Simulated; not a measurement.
Input and command of a calculation (plane waves; scalar-relativistic PAW potentials unless the input names others):

```yaml
crystal:
  lattice:
    - [2.9768744164, 0.0, 0.0]
    - [-1.4884372082, 2.5780488685, 0.0]
    - [0.0, 0.0, 32.0]
  atoms:
    - { symbol: Ti, position: [0.0, 0.0, 0.5] }
    - { symbol: O, position: [0.3333333333, 0.6666666667, 0.5302843678] }
    - { symbol: O, position: [0.6666666667, 0.3333333333, 0.4697156322] }
  periodic: [true, true, false]
basis:
  ecutwfc: 420
kpoints:
  mp_grid: { grid: [12, 12, 1] }
hamiltonian:
  xc: pbe
  dispersion: d3bj
scf:
  occupations: { method: methfessel_paxton, width: 1.0 }
  max_iter: 100
output:
  forces: true
  eigenvalues: true
  stress: true
efield:
  axis: 3
  amplitude: -0.2
```

```bash
dft run input.yaml --threads 2 --pin off --max-ram 5120MiB --backend cpu --events-out ev --progress --plain --runs-dir out
```

Abridged log:
```
Basis set: ecut = 420 eV, 4691 PW (Γ), exchange–correlation on 40×40×432 points (8 copies of the dense FFT grid, shifted against one another)
Bands: 21, of which v1, the nominal top of the filled ones, is band 12 counted from 1 (11 counted from 0)
Symmetry: 6 space group operations
k-points: 19 of 144 (time reversal used)
SCF iter   1: F=—  HF=-3643.233023 eV  |F-HF|=—  |Δ(HF+E_count)|=         —  Δρ=8.32e-2  dr2=1.81e1  ethr=3.10e-3  p=-0.034 e·Å  V_vac-E_F(+/−)=8.16/10.78 eV  ⟨swp⟩=9.2  Hψ=2895  notcnv=0
efield: sawtooth ramp at fractional position 0.7812 (placed from the atoms, in the widest stretch of the axis that holds none; the zero of the levels goes with the place), width 0.4375; the density the first Hamiltonian is built on has a dipole p = -0.034 e·Å; `efield.dipole_correction` is off, so that where the cell repeats along the axis the dipole's images put a field D = -2.49e-2 V/Å through it; the planar-averaged density in the ramp window peaks in size at 3.2e-6 e/Å³
SCF iter   2: F=—  HF=-3644.182111 eV  |F-HF|=—  |Δ(HF+E_count)|=   9.49e-1  S|Δr|=    0.00e0  Δρ=1.61e-1  dr2=7.37e1  ethr=3.10e-3  p=-0.023 e·Å  V_vac-E_F(+/−)=7.14/10.00 eV  ⟨swp⟩=4.7  Hψ=1386  notcnv=0  defer=24  recentre
SCF iter   3: F=—  HF=-3639.842968 eV  |F-HF|=—  |Δ(HF+E_count)|=    4.34e0  S|Δr|=    0.00e0  Δρ=4.21e-2  dr2=5.08e0  ethr=3.10e-3  p=-0.031 e·Å  V_vac-E_F(+/−)=6.62/9.32 eV  ⟨swp⟩=4.5  Hψ=1342  notcnv=0
SCF iter   4: F=—  HF=-3638.733317 eV  |F-HF|=—  |Δ(HF+E_count)|=    1.11e0  S|Δr|=    0.00e0  Δρ=8.27e-3  dr2=2.15e-1  ethr=3.10e-3  p=-0.029 e·Å  V_vac-E_F(+/−)=5.53/8.27 eV  ⟨swp⟩=2.2  Hψ=843  notcnv=0
SCF iter   5: F=—  HF=-3638.707143 eV  |F-HF|=—  |Δ(HF+E_count)|=   2.62e-2  S|Δr|=    0.00e0  Δρ=4.39e-3  dr2=8.28e-2  ethr=8.96e-4  p=-0.012 e·Å  V_vac-E_F(+/−)=5.41/8.54 eV  ⟨swp⟩=2.3  Hψ=636  notcnv=0
SCF iter   6: F=—  HF=-3638.702148 eV  |F-HF|=—  |Δ(HF+E_count)|=   5.00e-3  S|Δr|=    0.00e0  Δρ=3.17e-3  dr2=5.03e-2  ethr=3.45e-4  p=-0.038 e·Å  V_vac-E_F(+/−)=5.70/8.23 eV  ⟨swp⟩=3.2  Hψ=580  notcnv=0
SCF iter   7: F=—  HF=-3638.695493 eV  |F-HF|=—  |Δ(HF+E_count)|=   6.66e-3  S|Δr|=    0.00e0  Δρ=8.93e-4  dr2=2.95e-3  ethr=2.09e-4  p=-0.028 e·Å  V_vac-E_F(+/−)=5.59/8.34 eV  ⟨swp⟩=1.8  Hψ=489  notcnv=0
SCF iter   8: F=—  HF=-3638.695440 eV  |F-HF|=—  |Δ(HF+E_count)|=   5.26e-5  S|Δr|=    0.00e0  Δρ=2.74e-4  dr2=1.31e-4  ethr=1.23e-5  p=-0.026 e·Å  V_vac-E_F(+/−)=5.58/8.38 eV  ⟨swp⟩=3.4  Hψ=825  notcnv=0
SCF iter   9: F=—  HF=-3638.695413 eV  |F-HF|=—  |Δ(HF+E_count)|=   2.72e-5  S|Δr|=    0.00e0  Δρ=1.66e-4  dr2=7.24e-5  ethr=5.48e-7  p=-0.025 e·Å  V_vac-E_F(+/−)=5.57/8.39 eV  ⟨swp⟩=2.9  Hψ=752  notcnv=0
SCF iter  10: F=—  HF=-3638.695513 eV  |F-HF|=—  |Δ(HF+E_count)|=   1.01e-4  S|Δr|=    0.00e0  Δρ=2.32e-5  dr2=2.25e-6  ethr=3.02e-7  p=-0.026 e·Å  V_vac-E_F(+/−)=5.57/8.38 eV  ⟨swp⟩=2.7  Hψ=768  notcnv=0
SCF iter  11: F=-3638.695513 eV  HF=-3638.695513 eV  |F-HF|=3.77e-9  |Δ(HF+E_count)|=   3.90e-7  S|Δr|=    0.00e0  Δρ=5.72e-6  dr2=4.75e-8  ethr=4.17e-10  p=-0.026 e·Å  V_vac-E_F(+/−)=5.57/8.38 eV  ⟨swp⟩=18.6  Hψ=3885  notcnv=0
SCF 1 converged in 11 iterations: F = -3638.695513 eV  dr2 = 4.75e-8
SCF converged after 11 iterations
Stability not checked: this state was not tested for a lower state beside it, because cold or Methfessel-Paxton smearing, or corrected tetrahedra, fill the levels in a way that the test cannot read (fill_not_monotonic; see scf.lower_state_search)
Free energy (F): -3638.695513 eV
Harris-Foulkes:  -3638.695513 eV  (|F-HF|=3.77e-9)
Internal energy: -3638.877319 eV  (E = F + TS)
E sigma→0 (E₀):  -3638.740964 eV
Entropy (-TS):   0.181806 eV (60.602 meV/atom)
Fermi energy:    -6.997432 eV
Step filling:    the computed levels leave a gap of 2.6826 eV = 2.7 smearing widths at the electron count; against every level under it full and every level over it empty, smearing changes F+E_penalty+E_count by +30.296 meV and its σ→0 estimate by -15.155 meV
Dipole field:    D = -0.018848 V/Å  (p = -0.025581 e·Å, saw-weighted)
Work function:   not extracted (applied field tilts the vacuum); planar V_es + V_field profile in the machine report
Levels:          The Fermi level and band energies are counted from a zero that moves with the ramp; work functions are not
  E_disp       = -0.404952  (pairwise vdW)
--- Forces (eV/Å), atoms counted from 1 ---
  atom   1  Ti     0.00000000     0.00000000    -0.14479611
  atom   2  O      0.00000000     0.00000000     0.02969559
  atom   3  O      0.00000000     0.00000000     0.11525645
--- 2D stress c σ (N/m, compression-positive) ---
       -0.483999       0.000000       0.000000
        0.000000      -0.483999       0.000000
        0.000000       0.000000       0.000000
  P = ½ c Tr σ = -0.4840 N/m
```

Question: What should be changed?

Answer: The fault is a smearing of electronvolts (scf.occupations: {"method": "gaussian", "width": 0.02} → {"method": "methfessel_paxton", "width": 1.0}, the first being the value of the sound run). Setting it back cures it. The run converged all the same, with an energy at zero smearing 5.58 meV/atom below the reference's, largest force 0.145 eV/Å, gap on the mesh 2.68 eV, so convergence alone doesn't show that an input is right. A reference run from the same start on usual settings converged with largest force 0.139 eV/Å, gap on the mesh 2.76 eV.

Time: 7.2 s on 2 threads of Arm Neoverse V2 (shared host), peak memory 0.43 GiB.